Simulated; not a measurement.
# ScPt (CsCl type): other levels of theory at one geometry

One table from this session's results is given with a row withheld; the runs are named, their logs left out.

Computed with an electronic-structure code (DFT at several levels, plane waves, PAW, unless a step's input says otherwise).

2 further runs of the same task are left out: 2 that didn't finish. Runs told in other sessions of the task aren't counted.

**The system as given**

It takes space group Pm-3m (No. 221, cubic). The conventional cell has a = 3.305 Å, b = 3.305 Å, c = 3.305 Å, α = 90.00°, β = 90.00°, γ = 90.00°. Around Sc (site symmetry m-3m) lie 8 Pt at 2.86 Å. Around Pt (site symmetry m-3m) lie 8 Sc at 2.86 Å.

Coordinates:

```
Sc Pt
1.0
     3.30485    0.00000    0.00000
     0.00000    3.30485    0.00000
     0.00000    0.00000    3.30485
Sc Pt
1 1
Direct
  0.00000 0.00000 0.00000
  0.50000 0.50000 0.50000
```

An earlier run at PBE left this cell at 18.048 Å³/atom and 0.00 GPa (10×10×10 mesh), metallic.

Levels to run: PBE+SOC; r²SCAN; PBEsol; LDA. Hardware: 2 threads of Arm Neoverse V2, shared host.

The first run:

File input.yaml:

```yaml
crystal:
  lattice:
    - [3.3048517927, 0.0, 0.0]
    - [0.0, 3.3048517927, 0.0]
    - [0.0, 0.0, 3.3048517927]
  atoms:
    - { symbol: Sc, position: [0.0, 0.0, 0.0] }
    - { symbol: Pt, position: [0.5, 0.5, 0.5] }
basis:
  ecutwfc: 420
  ecutrho_ratio: 4
kpoints:
  mp_grid: { grid: [10, 10, 10] }
hamiltonian:
  xc: pbe
scf:
  occupations: { method: gaussian, width: 0.05 }
output:
  forces: true
  stress: true
  eigenvalues: true
  populations: true
  dos: { projected: true, de: 0.02 }
  write_density: true
  write_potential: true
  elf: true
  volumetric_format: npy
magnetization:
  noncollinear: true
  spin_orbit: true
```

Run with:

```bash
dft run input.yaml --threads 2 --pin off --max-ram 2662MiB --backend cpu --events-out ev --progress --plain --runs-dir out
```

Among the steps run: PBE+SOC; r²SCAN; PBEsol; LDA.

One table of the session follows, with a row left open; its other results are not shown here.

```
  level  pressure (GPa)
    PBE             0.0
    LDA            -9.5
 PBEsol               ?
PBE+SOC            -0.3
 r²SCAN            -2.5
```

**Question.** Estimate the row for PBEsol.

The run gave: pressure (GPa): -5.5. In the column «pressure (GPa)» it lies between LDA (-9.5) and r²SCAN (-2.5).

The pressure runs from -9.5 GPa (LDA) to 0.0 GPa (PBE); a negative pressure means that level wants a smaller cell, a positive one a larger cell. Total energies of different levels have different zeros and can't be compared.

Wall times with 2 atoms in the input: LDA single point, 1.1 s; PBEsol single point, 1.1 s; r2SCAN single point, 3.8 s; PBE single point, 7.2 s; PBE single point with spin-orbit coupling, 7.8 s. They ran on 2 threads of Arm Neoverse V2. Each time covers all that its run computed. The machines were shared with other jobs. The program was a development build.
